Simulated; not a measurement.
# Relaxation: NiAgS2

The input file (plane waves):

```yaml
crystal:
  lattice:
    - [-0.061078, 5.657047, 0.010844]
    - [5.688741, -0.061078, -0.05178]
    - [2.860946, 2.788118, -5.188972]
  atoms:
    - { symbol: Ag, position: [0.993666, 0.955551, 0.014671] }
    - { symbol: Ag, position: [0.74003, 0.242148, 0.506508] }
    - { symbol: S, position: [0.391509, 0.356221, 0.756979] }
    - { symbol: S, position: [0.58453, 0.144466, 0.257565] }
    - { symbol: S, position: [0.871381, 0.836866, 0.715467] }
    - { symbol: S, position: [0.12711, 0.637067, 0.292002] }
    - { symbol: Ni, position: [0.5229, 0.525673, 0.985239] }
    - { symbol: Ni, position: [0.243697, 0.763393, 0.493814] }
kpoints:
  mp_grid: { grid: [4, 4, 4], shift: [0.0, 0.0, 0.0] }
magnetization:
  spin_polarized: true
scf:
  occupations: { method: gaussian, width: 0.0174 }
  lower_state_search: "off"
hamiltonian:
  pseudopotentials: { kind: paw }
  xc: r2scan
basis:
  ecutwfc: 500
  fft_grid_basis: typed
relax:
  max_steps: 60
  cell: { p_target: 0.0 }
output:
  forces: true
  stress: true
  eigenvalues: true
  populations: true
  elf: true
  write_potential: true
  volumetric_format: npy
  dos:
    e_range: [-12, 8]
    de: 0.05
    projected: { site_lists: { Ag: [Ag], Ni: [Ni], S: [S] } }
  write_density: true
  bader: false
checkpoint:
  read: saved_state
```

Run with:

```bash
dft run input.yaml --threads 2 --pin off --max-ram 4096MiB --backend cpu --events-out ev --progress --plain --runs-dir out
```

Origin of the cell: a cell with some sites substituted, so it need not be a known compound.

The saved state is a converged single point of the same cell, with its larger moments on Ni7 down, Ni8 up.

Steps («new basis» is an SCF on plane waves selected anew at the same cell):

```tsv
step	ΔF (meV/atom)	max force component (eV/Å)	P (GPa)	volume (Å³)	SCF iterations	step was
1	0.0	2.549	-1.56	166.30	14	accepted
2	-133.9	1.655	-1.45	160.03	19	accepted
3	-198.7	0.105	-0.47	155.77	15	accepted
4	-201.5	0.016	0.04	154.74	12	accepted
5	-201.7	0.004	0.03	154.63	10	accepted
6	-201.2	0.004	0.01	154.63	10	new basis
```

Step 1, with forces in eV/Å:

```xyz
8
Lattice="-0.061 5.657 0.011 5.689 -0.061 -0.052 2.861 2.788 -5.189" Properties=species:S:1:pos:R:3:forces:R:3 pbc="T T T" step=1
Ag    5.417    5.604   -0.115    0.421   -0.806    0.433
Ag    2.781    5.584   -2.633   -0.139    0.689    0.398
S     4.168    4.304   -3.942    2.549   -0.879   -0.716
S     1.523    4.016   -1.338   -0.741   -0.830    0.602
S     6.754    6.873   -3.746    0.418    1.082   -0.126
S     4.452    1.494   -1.547   -1.657    0.743    0.825
Ni    5.777    5.673   -5.134   -1.139   -1.212   -0.901
Ni    5.741    2.709   -2.599    0.287    1.213   -0.516
```

Step 2, with forces in eV/Å:

```xyz
8
Lattice="-0.017 5.584 -0.004 5.587 -0.017 -0.050 2.830 2.787 -5.157" Properties=species:S:1:pos:R:3:forces:R:3 pbc="T T T" step=2
Ag    5.400    5.552   -0.107    0.282   -0.445    0.179
Ag    2.801    5.521   -2.638   -0.059    0.277    0.166
S     4.300    4.206   -3.941    1.655   -0.470   -0.201
S     1.456    3.969   -1.306   -0.372   -0.510    0.296
S     6.697    6.906   -3.800    0.231    0.507   -0.156
S     4.281    1.591   -1.457   -1.198    0.619    0.825
Ni    5.680    5.620   -5.142   -0.566   -0.919   -0.622
Ni    5.617    2.757   -2.588    0.026    0.941   -0.486
```

Step 3, with forces in eV/Å:

```xyz
8
Lattice="0.093 5.597 -0.007 5.598 0.094 0.001 2.846 2.853 -4.977" Properties=species:S:1:pos:R:3:forces:R:3 pbc="T T T" step=3
Ag    5.659    5.680    0.054    0.008   -0.003   -0.059
Ag    2.876    5.636   -2.434    0.004   -0.011   -0.057
S     4.527    4.285   -3.786    0.105   -0.007    0.044
S     1.430    3.936   -1.288   -0.020   -0.068    0.011
S     6.817    7.081   -3.772   -0.082   -0.014   -0.014
S     4.229    1.742   -1.293    0.002    0.090    0.030
Ni    5.674    5.687   -5.009    0.002   -0.005    0.033
Ni    5.628    2.891   -2.517   -0.019    0.018    0.013
```

Step 4, with forces in eV/Å:

```xyz
8
Lattice="-0.027 5.610 -0.001 5.610 -0.027 -0.003 2.796 2.792 -4.919" Properties=species:S:1:pos:R:3:forces:R:3 pbc="T T T" step=4
Ag    5.558    5.575   -0.028    0.002    0.000    0.004
Ag    2.764    5.583   -2.486    0.000    0.000    0.005
S     4.462    4.173   -3.700   -0.005   -0.003    0.005
S     1.366    3.906   -1.235    0.008    0.000    0.003
S     6.675    6.971   -3.697    0.003    0.006    0.005
S     4.178    1.664   -1.241   -0.004   -0.009    0.007
Ni    5.568    5.574   -4.937   -0.002    0.003   -0.013
Ni    5.581    2.768   -2.477   -0.002    0.004   -0.016
```

Step 6, with forces in eV/Å:

```xyz
8
Lattice="-0.002 5.621 -0.001 5.622 -0.002 0.000 2.812 2.810 -4.894" Properties=species:S:1:pos:R:3:forces:R:3 pbc="T T T" step=6
Ag    5.599    5.610   -0.015    0.000    0.000    0.001
Ag    2.792    5.609   -2.462    0.000    0.001    0.001
S     4.486    4.204   -3.684    0.004    0.001   -0.001
S     1.385    3.918   -1.236    0.000   -0.004   -0.001
S     6.719    7.014   -3.683   -0.004    0.000   -0.001
S     4.197    1.683   -1.237    0.001    0.003   -0.001
Ni    5.603    5.610   -4.908   -0.001    0.000    0.001
Ni    5.603    2.799   -2.461    0.000    0.000    0.001
```

| Quantity | Value |
| --- | --- |
| Free energy lowered by | 201.2 meV/atom |
| Volume change | -7.01 % |
| Final pressure | 0.01 GPa |
| Relaxation steps listed | 6 |
| Formation energy (elements under the same functional, gases as molecules, uncorrected) | -0.221 eV/atom |
| Site moments at the end (small spheres, which read low) | Ni7 -1.1, Ni8 +1.1 μB |
| Total moment | 0.00 μB |

Caveats: the magnetic state was chosen at the start cell and may not be the lowest after relaxing.

The run took 870 s of wall time on 2 CPU thread(s) of a shared host, from a saved density.
